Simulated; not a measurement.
Free-standing sheet of InPF2 (a trial structure of the chair type), cell area 16.321 Å²:

```yaml
crystal:
  lattice:
    - [4.34115, 0.00000, 0.00000]
    - [-2.17057, 3.75954, 0.00000]
    - [0.00000, 0.00000, 32.00000]
  periodic: [true, true, false]
  atoms:
    - { symbol: In, position: [0.33333, 0.66667, 0.51154] }
    - { symbol: P, position: [0.66667, 0.33333, 0.48888] }
    - { symbol: F, position: [0.33333, 0.66667, 0.57271] }
    - { symbol: F, position: [0.66667, 0.33333, 0.43781] }
```

Method: DFT PBE+D3(BJ), scalar-relativistic, plane waves, PAW. Settings: cutoff 420 eV, Γ-centred mesh 9×9×1 on the computed 4-atom cell, Gaussian smearing of 0.02 eV; no spin polarisation. No periodic images along c.

In an external field along +c, atoms held, its energy changes by 45.792 meV a cell at +0.2 V/Å and by -58.448 meV at −0.2 V/Å.

(1) What dipole and polarisability along c does the sheet have?

(2) What thickness does that polarisability stand for?

(3) Predict the energy change at +0.35 V/Å.

## Answers

(1) ΔE = −pF − αF²/2. The odd part gives p = −[ΔE(+F) − ΔE(−F)]/(2F) = -0.2606 e·Å a cell (-1.252 D; the two faces differ). The even part gives α = −[ΔE(+F) + ΔE(−F)]/F² = 0.3164 e·Å²/V.

(2) α/(ε0·A) = 0.3164 × 180.95/16.321 = 3.51 Å. For a slab of thickness t and dielectric constant ε this equals t(1 − 1/ε), so it is the thickness over which the sheet would screen the field wholly.

(3) −p·0.35 − α·0.35²/2 = 71.83 meV; the calculation gives 71.82 meV, so the response is still linear.

Timing: 4 timed runs behind this (PBE+D3(BJ) single point; inputs of 4 atoms) needed 20 to 87 s of wall time each, on one thread (processor not recorded). The program was a development build.
